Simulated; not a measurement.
A 6-atom cell of HfSnO4 built on the cubic fluorite structure (relaxed group R-3m) at its r2SCAN geometry, run at 3 levels of theory. Non-magnetic throughout. Whether this structure exists isn't addressed.

The PBE+SOC input:
```yaml
crystal:
  lattice:
    - [1.7677114315, 1.020588669, 6.0046624527]
    - [-1.7677114315, 1.020588669, 6.0046624527]
    - [0.0, -2.0411773434, 6.0046624517]
  atoms:
    - { symbol: Sn, position: [0.0, 0.0, 0.0] }
    - { symbol: O, position: [0.1243544924, 0.1243544924, 0.1243544924] }
    - { symbol: O, position: [0.375478955, 0.375478955, 0.375478955] }
    - { symbol: Hf, position: [0.5, 0.5, 0.5] }
    - { symbol: O, position: [0.624521045, 0.624521045, 0.624521045] }
    - { symbol: O, position: [0.8756455076, 0.8756455076, 0.8756455076] }
kpoints:
  mp_grid: { grid: [8, 8, 8] }
  band_path:
    path:
      - [0.0, 0.0, 0.0]
      - [0.5, 0.5, 0.5]
      - [0.8140743645, 0.1859256355, 0.5]
      - [0.5, -0.1859256355, 0.1859256355]
      - [0.5, 0.0, 0.0]
      - [0.3429628177, -0.3429628177, 0.0]
      - [0.6570371823, 0.0, 0.3429628177]
      - [0.5, 0.0, 0.5]
      - [0.0, 0.5, 0.5]
    npoints: 1
hamiltonian:
  xc: pbe
scf:
  occupations: { method: fixed }
  n_extra_bands: 10
magnetization:
  noncollinear: true
  spin_orbit: true
output:
  forces: true
  stress: true
  eigenvalues: true
```

Main results, then, where recorded, the levels near the gap in eV from the Fermi energy (columns number the bands from 0), one row a point of the path (Γ, T, H₂, H₀, L, S₀, S₂, F, F):
```
Crystal: 6 atoms, lattice volume = 64.998 Å³
Symmetry: 12 space group operations + 12 with time reversal
Magnetic group: BNS 166.98 (UNI 1328)
```
```
Basis set: ecut = 420 eV, 1251 PW (Γ), FFT grids on a1−a3, a2−a3, a3
Bands: 74, of which v1, the nominal top of the filled ones, is band 64 counted from 1 (63 counted from 0)
k-points: 65 of 512
Free energy (F): -24040.280194 eV
Fermi energy:    13.869890 eV
--- Forces (eV/Å), atoms counted from 1 ---
  atom   1  Sn      0.00000      0.00000      0.00000
  atom   2  O       0.00000      0.00000      0.06749
  atom   3  O       0.00000      0.00000      0.14552
  atom   4  Hf      0.00000      0.00000      0.00000
  atom   5  O       0.00000      0.00000    -0.14552
  atom   6  O       0.00000      0.00000    -0.06749
--- Stress (GPa, compression-positive) ---
        7.418196       0.000000       0.000000
        0.000000       7.418196       0.000000
        0.000000       0.000000       7.635214
  P = ⅓ Tr σ = 7.4905 GPa (74.905 kbar)
```
```tsv
band_54	band_55	band_56	band_57	band_58	band_59	band_60	band_61	band_62	band_63	band_64	band_65	band_66	band_67	band_68	band_69
-2.472	-2.472	-2.445	-2.445	-0.890	-0.890	-0.725	-0.725	-0.694	-0.694	2.403	2.403	4.458	4.458	4.560	4.560
-2.364	-2.364	-2.280	-2.280	-1.975	-1.975	-1.050	-1.050	-0.925	-0.925	3.468	3.468	4.337	4.337	4.514	4.514
-1.591	-1.591	-1.332	-1.332	-1.226	-1.226	-0.826	-0.826	-0.223	-0.223	3.828	3.828	4.912	4.912	6.038	6.038
-1.591	-1.591	-1.332	-1.332	-1.226	-1.226	-0.826	-0.826	-0.223	-0.223	3.828	3.828	4.912	4.912	6.038	6.038
-1.955	-1.955	-1.435	-1.435	-0.883	-0.883	-0.727	-0.727	-0.542	-0.542	4.199	4.199	4.393	4.393	5.225	5.225
-1.591	-1.591	-1.494	-1.494	-1.037	-1.037	-0.849	-0.849	-0.200	-0.200	3.875	3.875	4.919	4.919	5.986	5.986
-1.591	-1.591	-1.494	-1.494	-1.037	-1.037	-0.849	-0.849	-0.200	-0.200	3.875	3.875	4.919	4.919	5.986	5.986
-2.524	-2.524	-2.078	-2.078	-0.706	-0.706	-0.643	-0.643	0.000	0.000	2.906	2.906	5.325	5.325	6.037	6.037
-2.524	-2.524	-2.078	-2.078	-0.706	-0.706	-0.643	-0.643	0.000	0.000	2.906	2.906	5.325	5.325	6.037	6.037
```

The PBE+SOC gap is indirect, 2.40 eV (F to Γ), below the direct gap of 2.91 eV at F.

Task: Another run on the same cell gave
```
Basis set: ecut = 420 eV, 1251 PW (Γ), FFT grids on a1−a3, a2−a3, a3
Bands: 37, of which v1, the nominal top of the filled ones, is band 32 counted from 1 (31 counted from 0)
k-points: 32 of 216
hybrid outer 1: dexx = +3.633e-2 eV, tail = 1.16e-3 eV
hybrid outer 2: dexx = +3.898e-6 eV, tail = 2.11e-7 eV, Δε = 9.99e-3 eV, ΔF = 6.56e-3 eV/Å
hybrid outer 3: dexx = +4.078e-9 eV, tail = 3.79e-9 eV, Δε = 1.46e-4 eV, ΔF = 9.29e-5 eV/Å
Free energy (F): -24023.424614 eV
Fermi energy:    12.809934 eV
--- Forces (eV/Å), atoms counted from 1 ---
  atom   1  Sn      0.00000      0.00000      0.00000
  atom   2  O       0.00000      0.00000    -0.03515
  atom   3  O       0.00000      0.00000    -0.09313
  atom   4  Hf      0.00000      0.00000      0.00000
  atom   5  O       0.00000      0.00000      0.09313
  atom   6  O       0.00000      0.00000      0.03515
--- Stress (GPa, compression-positive) ---
       -1.472699       0.000000       0.000000
        0.000000      -1.472699       0.000000
        0.000000       0.000000      -1.397423
  P = ⅓ Tr σ = -1.4476 GPa (-14.476 kbar)
```
```tsv
band_27	band_28	band_29	band_30	band_31	band_32	band_33	band_34
-2.618	-2.618	-0.856	-0.856	-0.812	3.839	6.203	6.203
-2.433	-2.433	-2.128	-1.088	-1.088	4.936	6.126	6.126
-1.713	-1.415	-1.305	-0.850	-0.260	5.460	6.635	7.891
-1.713	-1.415	-1.305	-0.850	-0.260	5.460	6.635	7.891
-2.075	-1.501	-0.987	-0.770	-0.582	5.850	6.061	7.031
-1.686	-1.622	-1.090	-0.883	-0.233	5.515	6.642	7.829
-1.686	-1.622	-1.090	-0.883	-0.233	5.515	6.642	7.829
-2.742	-2.318	-0.721	-0.668	0.000	4.427	7.143	7.882
-2.742	-2.318	-0.721	-0.668	0.000	4.427	7.143	7.882
```
Which level of theory and mesh gave it?

Result: It is HSE06, judged by the exchange loop and the size of the gap (a near hybrid could fit too), on 6×6×6; the blocks that differ from the first input, but for the band path:
```yaml
kpoints:
  mp_grid: { grid: [6, 6, 6] }
hamiltonian:
  xc: hse06
scf:
  occupations: { method: fixed }
  n_extra_bands: 5
```
(magnetization left out)
HSE06 gives an indirect gap of 3.84 eV, from F to Γ; the least direct gap is 4.43 eV at F. The mean pressure at these positions is -1.4 GPa, compression counted positive. (The program warns that its thresholds are loose for a hybrid's stress.)

Task: In the first input these blocks are replaced (the band path and keys that only write files left aside):
```yaml
kpoints:
  mp_grid: { grid: [6, 6, 6] }
hamiltonian:
  xc: pbe0
scf:
  occupations: { method: fixed }
  n_extra_bands: 5
```
(magnetization left out)
What comes out?

Result:
```
Basis set: ecut = 420 eV, 1251 PW (Γ), FFT grids on a1−a3, a2−a3, a3
Bands: 37, of which v1, the nominal top of the filled ones, is band 32 counted from 1 (31 counted from 0)
k-points: 32 of 216
Exchange kernel: α = 0.2500, full range, Wigner–Seitz truncation, v(0) = 19270.3428 eV·Å³, q-mesh 6×6×6
hybrid outer 1: dexx = +4.759e-2 eV, tail = 1.25e-3 eV
hybrid outer 2: dexx = +4.665e-6 eV, tail = 3.38e-7 eV, Δε = 1.24e-2 eV, ΔF = 6.50e-3 eV/Å
hybrid outer 3: dexx = +4.106e-9 eV, tail = 5.82e-9 eV, Δε = 1.41e-4 eV, ΔF = 4.20e-5 eV/Å
Free energy (F): -24020.745252 eV
Fermi energy:    12.420617 eV
--- Forces (eV/Å), atoms counted from 1 ---
  atom   1  Sn      0.00000      0.00000      0.00000
  atom   2  O       0.00000      0.00000    -0.04221
  atom   3  O       0.00000      0.00000    -0.09818
  atom   4  Hf      0.00000      0.00000      0.00000
  atom   5  O       0.00000      0.00000      0.09818
  atom   6  O       0.00000      0.00000      0.04221
--- Stress (GPa, compression-positive) ---
       -1.456656       0.000000       0.000000
        0.000000      -1.456656       0.000000
        0.000000       0.000000      -1.391659
  P = ⅓ Tr σ = -1.4350 GPa (-14.350 kbar)
```
```tsv
band_27	band_28	band_29	band_30	band_31	band_32	band_33	band_34
-2.627	-2.627	-0.847	-0.847	-0.803	4.564	6.972	6.972
-2.441	-2.441	-2.142	-1.088	-1.088	5.693	6.894	6.894
-1.719	-1.423	-1.313	-0.860	-0.257	6.229	7.405	8.673
-1.719	-1.423	-1.313	-0.860	-0.257	6.229	7.405	8.673
-2.089	-1.515	-0.988	-0.771	-0.582	6.614	6.832	7.805
-1.695	-1.628	-1.098	-0.892	-0.230	6.283	7.412	8.610
-1.695	-1.628	-1.098	-0.892	-0.230	6.283	7.412	8.610
-2.753	-2.323	-0.726	-0.671	0.000	5.184	7.919	8.664
-2.753	-2.323	-0.726	-0.671	0.000	5.184	7.919	8.664
```
The PBE0 gap is indirect, 4.56 eV (F to Γ), below the direct gap of 5.18 eV at F. With the atoms held, the mean pressure is -1.4 GPa (compression positive). The stress of a hybrid is loosely converged here.

Small level splittings and stresses of the hybrids carry the error of their coarser meshes.

Totals of different functionals, or with and without spin-orbit coupling, can't be compared.

Only the levels marked +SOC include spin-orbit coupling.

Timing: 6 timed runs behind this (inputs of 6 atoms) needed 4.8 s to 1.7 min of wall time each (median 37 s), on 2 threads of AMD EPYC 7R13 (Zen 3), plus one NVIDIA H100 GPU for 3 of the runs. For example: PBE band structure, 4.8 s on 2 threads; r2SCAN relaxation, 36 s on 2 threads; PBE relaxation, 38 s on 2 threads; HSE06 single point, 93 s on one NVIDIA H100 GPU, with 2 threads; PBE0 single point, 1.7 min on one NVIDIA H100 GPU, with 2 threads. The times give a sense of scale, and aren't a controlled comparison. The hosts were shared, so the times are rough. The program was a development build.
